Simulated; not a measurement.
## What a trial cell of BaPtPbSe₃ relaxes into

The calculation used an electronic-structure code, DFT PBE, scalar-relativistic, plane waves, PAW. Cutoff 420 eV, Gaussian smearing, Γ-centred meshes. Cell and atoms relax first on a coarse mesh, the cell is then made exact in the group found at 0.06 to 0.08 Å, and last on a converged mesh; the steps can't lower the symmetry of their start. No spin polarisation.

The cell of BaPtPbSe₃ is invented: random cell by space group and Wyckoff sites (P4mm, No. 99). Lengths were set from tabulated atomic sizes, so they are only a guess.

```cif
data_structure
_symmetry_space_group_name_H-M 'P 1'
_symmetry_Int_Tables_number 1
_cell_length_a 5.1755
_cell_length_b 5.1755
_cell_length_c 6.1346
_cell_angle_alpha 90.000
_cell_angle_beta 90.000
_cell_angle_gamma 90.000
_cell_volume 164.32
loop_
_atom_site_label
_atom_site_type_symbol
_atom_site_fract_x
_atom_site_fract_y
_atom_site_fract_z
_atom_site_occupancy
Ba1 Ba 0.00000 0.00000 0.19160 1
Pt1 Pt 0.50000 0.50000 0.85987 1
Pb1 Pb 0.00000 0.00000 0.67664 1
Se1 Se 0.50000 0.00000 0.16144 1
Se2 Se 0.00000 0.50000 0.16144 1
Se3 Se 0.50000 0.50000 0.38267 1
```

Energies over the elements count from the elements' standard structures at the same level, with no fitted energy shifts.

Q: Describe the relaxed structure.

A: The symmetry stays P4mm (No. 99). The volume per atom grows by 4.7 %, from 27.4 to 28.7 Å³. The shortest distance goes from 2.59 Å (Ba–Se) to 2.57 Å (Pt–Se). The ratio c/a of the conventional cell changes by a factor of 1.36. The end is written in a standard setting, so origin, axes and order of atoms can differ from the start's. Conventional cell: a = 4.742 Å, c = 7.653 Å. Ba is surrounded by 4 Se at 3.39 Å, 1 Pb at 3.48 Å and 4 Se at 3.66 Å; Pt is surrounded by 4 Se at 2.57 Å and 1 Se at 2.75 Å; around Pb lie 4 Se at 2.95 Å, 4 Pt at 3.44 Å and 1 Ba at 3.48 Å; Se on a site of symmetry 2mm is surrounded by 2 Pt at 2.57 Å, 2 Pb at 2.95 Å, 4 Se at 3.35 Å and 2 Ba at 3.39 Å; around Se on a site of symmetry 4mm lie 1 Pt at 2.75 Å and 4 Ba at 3.66 Å.

Space group P4mm (No. 99). a = 4.742 Å, b = 4.742 Å, c = 7.653 Å, α = 90.00°, β = 90.00°, γ = 90.00°
| atom | site | symmetry | x | y | z |
| --- | --- | --- | --- | --- | --- |
| Ba | 1a | 4mm | 0.0000 | 0.0000 | 0.3112 |
| Pt | 1b | 4mm | 0.5000 | 0.5000 | 0.8637 |
| Pb | 1a | 4mm | 0.0000 | 0.0000 | 0.7658 |
| Se | 2c | 2mm. | 0.5000 | 0.0000 | 0.9946 |
| Se | 1b | 4mm | 0.5000 | 0.5000 | 0.5038 |

Q: Give its energy and gap.

A:

| Quantity | Value |
| --- | --- |
| Energy over the elements | −0.67 eV/atom |
| Gap on the 8×8×4 mesh of the 6-atom cell | 0 eV (a metal) |

The last run used Gaussian smearing of 0.10 eV. Spin–orbit coupling, which can matter for Pb and Pt, is left out. The reference form of Se is held partly by dispersion forces, which this level lacks. Symmetry constrained the relaxation, so the result can be a saddle point. Another cell of the same search, in Cm, lies 104 meV/atom lower, so this cell isn't the stable form at this level.

Wall times with 6 atoms in the input, where recorded: PBE single point (2 runs), 71 s to 1.7 min each on one thread; PBE cell relaxation (5 runs), 1.7 to 13 min each on 1 to 4 threads. They ran on AMD EPYC 7R43 (Zen 3). Launch command of the longest: `dft run input.yaml --threads 4 --pin off --max-ram 10240MiB --backend cpu --events-out ev --progress --plain --runs-dir out`. Each time covers all that its run computed. The hosts were shared with other jobs. The program was a development build.
